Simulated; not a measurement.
**How settings move the G0W0 gap of MgZrN2 (ordering on rocksalt)**

MgZrN2, ordered on the rocksalt lattice (R-3m) with 4 atoms a cell, relaxed with r2SCAN; one-shot G0W0 without spin-orbit coupling. Note: simulated data, non-magnetic, for a generated structure that need not be the stable one.

```cif
data_structure
_symmetry_space_group_name_H-M 'R-3m:H'
_symmetry_Int_Tables_number 166
_cell_length_a 3.2136
_cell_length_b 3.2136
_cell_length_c 15.3835
_cell_angle_alpha 90.000
_cell_angle_beta 90.000
_cell_angle_gamma 120.000
_cell_volume 137.58
loop_
_atom_site_label
_atom_site_type_symbol
_atom_site_symmetry_multiplicity
_atom_site_Wyckoff_symbol
_atom_site_fract_x
_atom_site_fract_y
_atom_site_fract_z
_atom_site_occupancy
Mg1 Mg 3 a 0.00000 0.00000 0.00000 1
Zr1 Zr 3 b 0.66667 0.33333 0.83333 1
N1 N 6 c 0.33333 0.66667 0.91279 1
```

Gaps are read over the mesh points alone. G0W0 here is at a finite number of bands, screening cutoff and k mesh, not at the basis limit.
```tsv
start	potentials	frequency model	mesh	empty bands	screening cutoff (eV)	Kohn-Sham gap (eV)	G0W0 gap (eV)	rough cost
PBE	PAW	contour deformation	6×6×6	74	80	1.07	1.62	2.3 core-minutes
PBE	PAW	contour deformation	6×6×6	172	140	1.07	1.76	6 core-minutes
PBE	PAW	contour deformation	6×6×6	316	210	1.07	1.85	19 core-minutes
HSE06	PAW	contour deformation	6×6×6	172	140	2.04	2.16	8 core-minutes
LDA	PAW	contour deformation	6×6×6	172	140	0.99	1.81	5 core-minutes
r2SCAN	PAW	contour deformation	6×6×6	172	140	1.45	1.91	7 core-minutes
PBE	PAW	Godby-Needs pole	6×6×6	172	140	1.07	1.69	6 core-minutes
PBE	PAW	contour deformation	8×8×8	74	80	1.07	1.63	11 core-minutes
PBE	norm-conserving	contour deformation	6×6×6	172	140	1.06	1.75	19 core-minutes
```

Over the mesh points the PBE gap of 1.07 eV becomes a quasiparticle gap of 1.85 eV (Γ to F), a change of +0.78 eV. Renormalisation factors Z lie between 0.72 and 0.78.

Raising bands and cutoff together moves the gap by +0.14 eV (80 to 140 eV), then +0.09 eV (140 to 210 eV); the last step is still large, so the basis limit isn't reached. Starting from HSE06 (2.04 eV against PBE's 1.07 eV) gives 2.16 eV, +0.40 eV from G0W0@PBE at the same screening cutoff. Starting from LDA (0.99 eV against PBE's 1.07 eV) gives 1.81 eV, +0.05 eV from G0W0@PBE at the same screening cutoff. Starting from r2SCAN (1.45 eV against PBE's 1.07 eV) gives 1.91 eV, +0.15 eV from G0W0@PBE at the same screening cutoff. The Godby-Needs plasmon pole differs from contour deformation by -0.07 eV. An 8×8×8 mesh in place of 6×6×6 changes the opening over PBE by 0.00 eV (the gap on the mesh by +0.01 eV). Norm-conserving potentials (wave cutoff 1240 eV against 420 eV) shift the quasiparticle gap by -0.01 eV and the PBE gap by -0.01 eV. r2SCAN runs take a wave cutoff of 500 eV.

Hardware used for the timed runs behind this: 2 threads of AMD EPYC 9R45 (Zen 5). The hosts were shared, and the program was a development build.
